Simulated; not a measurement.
## SrO: the change of pressure and energy above given cell with volume ratio

All results are calculated. Plane-wave density functional theory, PAW datasets, Gaussian smearing 0.05 eV: equation of state, the given cell scaled in volume with shape and atoms relaxed at each volume.

The cell before it is scaled or strained (space group P6_3/mmc, No. 194):
```
CELL_PARAMETERS angstrom
3.53660 0.00000 0.00000
-1.76830 3.06280 0.00000
0.00000 0.00000 6.21300
ATOMIC_POSITIONS crystal
Sr 0.00000 0.00000 0.00000
Sr 0.00000 0.00000 0.50000
O 0.33330 0.66670 0.25000
O 0.66670 0.33330 0.75000
```

Settings of every row: paw set soft_2; functional PBEsol; spin treatment none; moment partition spheres; spin axis none; wave cutoff 420 eV; k mesh 10x10x6; symmetry use detected.

Atom hubbard u: 0 on all atoms.

Limits: some atoms lie unusually close (a squeezed, shaken or made-up cell).

| row | volume ratio | V (Å³/atom) | pressure (GPa) | energy above given cell (meV per atom) |
| --- | --- | --- | --- | --- |
| 1 | 0.96 | 16.152 | 4.014 | 8.12 |
| 2 | 0.98 | 16.488 | ? | ? |
| 3 | 1 | 16.825 | 0.002 | 0 |
| 4 | 1.02 | 17.161 | -1.699 | 1.78 |
| 5 | 1.04 | 17.498 | -3.226 | 7.01 |

Question: what pressure and energy above given cell should row 2 give?

Worked fit of pressure. Take u = (V_r/V)^(2/3) − 1 with V_r = 16.993 Å³ an atom, which is twice the finite (Eulerian) strain; such expansions in the strain, on which the Birch-Murnaghan equation of state is built, carry the rest volume and the bulk modulus. The shown rows have u = 0.03442, 0.00665, -0.00654, -0.01933. Least squares give pressure = −0.872 + 129.022 × u + 375.61 × u² GPa; a straight line predicts inner rows, each left out in turn, worse (root mean square 0.17 against 0.0016 GPa). The rows lie off it by 0.000, -0.001, 0.001, 0.000. The pressure vanishes at u = 0.0066, or V = 16.83 Å³ an atom, and there the bulk modulus with shape and atoms relaxed is B = −V dP/dV = (2/3)(1 + u) dP/du = 89.9 GPa. The withheld row has u = 0.02032, so the fit gives −0.872 + 129.022 × (0.02032) + 375.61 × (0.02032)² = 1.905 GPa.

The calculation gave 1.899 GPa. The fit lies 0.006 GPa (0.083 % of the column's range) above it; its largest miss of a shown row is 0.001 GPa.

Worked fit of energy above given cell. Take u = (V_r/V)^(2/3) − 1 with V_r = 16.993 Å³ an atom, which is twice the finite (Eulerian) strain; such expansions in the strain, on which the Birch-Murnaghan equation of state is built, carry the rest volume and the bulk modulus. The shown rows have u = 0.03442, 0.00665, -0.00654, -0.01933. Least squares give energy above given cell = 0.443 − 137.21 × u + 10466.8 × u² meV per atom; a straight line predicts inner rows, each left out in turn, worse (root mean square 4.6 against 0.017 meV per atom). The rows lie off it by 0.00, 0.01, -0.01, 0.00. Its lowest point lies at u = 0.0066, or V = 16.83 Å³ an atom, and the curvature there gives the bulk modulus with shape and atoms relaxed, B = (4/9)(1 + u)² E″(u)/V = 89.7 GPa. The withheld row has u = 0.02032, so the fit gives 0.443 − 137.21 × (0.02032) + 10466.8 × (0.02032)² = 1.98 meV per atom.

The calculation gave 1.95 meV per atom. The fit lies 0.03 meV per atom (1.5 % of the value, 0.37 % of the column's range) above it; its largest miss of a shown row is 0.01 meV per atom.

Wall times with 4 atoms in the input, where recorded: PBEsol fixed-volume relaxation (4 runs), 8.5 to 8.8 s each; PBEsol single point, 11 s. They ran on 4 threads (processor not recorded). Launch command: `dft run input.yaml --threads 4 --pin off --max-ram 4096MiB --backend cpu --events-out ev --progress --plain --runs-dir out`. This isn't a like-for-like benchmark. The program was a development build.
